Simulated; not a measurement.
Theory: DFT PBE, scalar-relativistic, plane waves, PAW. All cells share a 420 eV cutoff and Γ-centred k meshes spaced at most about 0.3 Å⁻¹ (about 0.25 or finer for metals, 2π included). No spin polarisation.

Temperature and zero-point effects are left out.

Two relaxed structures of ZrInTe3:

A.

Space group R3m:H (No. 160). a = 4.117 Å, b = 4.117 Å, c = 32.579 Å, α = 90.00°, β = 90.00°, γ = 120.00°
```csv
atom,site,symmetry,x,y,z
Zr,3a,3m,0.3333,0.6667,0.0600
In,3a,3m,0.3333,0.6667,0.2618
Te,3a,3m,0.0000,0.0000,0.2136
Te,3a,3m,0.6667,0.3333,0.1120
Te,3a,3m,0.0000,0.0000,0.0042
```

B.

Space group P6_3/mmc (No. 194). a = 7.589 Å, b = 7.589 Å, c = 6.825 Å, α = 90.00°, β = 90.00°, γ = 120.00°
```
atom  site  symmetry       x       y       z
  Zr    2a      -3m.  0.0000  0.0000  0.5000
  In    2d      -6m2  0.3333  0.6667  0.7500
  Te    6h       mm2  0.1782  0.3564  0.2500
```

Question: Which form is favoured at zero pressure, and by what margin per atom?

Answer: A is lower, by 109 meV/atom. A has Zr and In ordered on tetradymite sites, space group R3m (No. 160), 31.9 Å³/atom and no gap on its mesh; B has the hexagonal perovskite (2H) type, space group P6_3/mmc (No. 194), 34.0 Å³/atom and no gap. Counting Te atoms around In and Zr (those within 1.25 times the shortest such distance or 1.15 times the sum of covalent radii, 1.27 where that leaves under three; a plus sign parts nearer from farther groups; the shortest distance is added where it exceeds 1.18 times the sum of covalent radii), A has Zr 6, In 3+3 and B has Zr 6, In 12 from 3.8 Å. In A, Zr has 6 Te at 2.92–2.99 Å; In is surrounded by 3 Te at 2.85 Å and 3 Te at 3.43 Å; Te on its first site is surrounded by 3 In at 2.85 Å; 2 more sites not described. In B, around Zr lie 6 Te at 2.90 Å and 2 Zr at 3.41 Å; around In lie 12 Te at 3.80–3.98 Å; Te has 2 Zr at 2.90 Å, 2 Te at 3.53 Å and 4 In at 3.80–3.98 Å. Both come from invented guesses. The lowest form computed isn't among them: it has space group R3m (No. 160), 34.3 Å³/atom and lies 7 meV/atom below the best shown.

Weakly bound directions are ill-defined at this level, which has no dispersion term (R3m), and this can change margins and order among such cells. These runs have no spin–orbit coupling, which can matter for Te. Cells relaxed within their symmetry can be saddle points. Some candidate types were left out of the draw beforehand, so a known form may be missing.
